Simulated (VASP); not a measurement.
Write the native input for VASP 6.6.1 that does the following.

- Task: single point
- Functional: r2SCAN
- Dispersion: rVV10
- Potentials or basis: VASP PAW PBE potentials, release 64 (C, H)
- Cutoff: 400 eV
- k mesh: 1 × 1 × 1
- Occupations: gaussian, width 0.01 eV
- Spin: no spin polarisation
- Further INCAR settings: ALGO = Normal; EDIFF = 1e-06; ISYM = 0

The structure of C2H4 lies in POSCAR:

```
H2C                                     
1.0
   13.0146151263      0.0000000000      0.0000000000
    0.0000000000     13.5146151263      0.0000000000
    0.0000000000      0.0000000000     14.0146151263
  C               H             
     2     4
Selective dynamics
Direct
     0.5432027012999967    0.4875295362000003    0.4812177697999971   F   F   F
     0.4557463640286073    0.5202657865661985    0.5192355659677074   T   T   T
     0.5651186702230939    0.4096132336611897    0.4843618238086328   T   T   T
     0.5968691103297031    0.5371520237344053    0.4452231535384664   T   T   T
     0.4342162623295124    0.5983133022806838    0.5158786262629017   T   T   T
     0.4023410632690648    0.4702679784634422    0.5551685940794859   T   T   T
```

These files were run (other wordings do the same):

INCAR

```
SYSTEM = H2C
ALGO = Normal
BPARAM = 11.95
CPARAM = 0.0093
EDIFF = 1E-6
ENCUT = 400
ISIF = 2
ISMEAR = 0
ISYM = 0
IVDW_NL = 2
LASPH = .TRUE.
LCHARG = .FALSE.
LMIXTAU = .TRUE.
LREAL = .FALSE.
LUSE_VDW = .TRUE.
LWAVE = .FALSE.
METAGGA = R2SCAN
NELM = 60
PREC = Accurate
SIGMA = 0.01
```

KPOINTS

```
k-points
0
G
  1 1 1
  0 0 0
```

Potentials or basis: VASP PAW PBE potentials, release 64 (C, H).

Launch:

```sh
$ cat potpaw_PBE.64/C/POTCAR potpaw_PBE.64/H/POTCAR > POTCAR
$ mpirun -np 4 vasp_gam > vasp.out
```

It gave:

```yaml
Largest_force: 0.235 eV/Å
Gap_between_the_frontier_levels: 6.17 eV
```

Caveat: the PAW data sets were made with another functional, which shifts forces and pressure a little.

Run time: 11 min on 4 MPI ranks on Intel(R) Xeon(R) 6975P-C (Granite Rapids), with other jobs on the host, peak memory 1.2 GiB a rank.
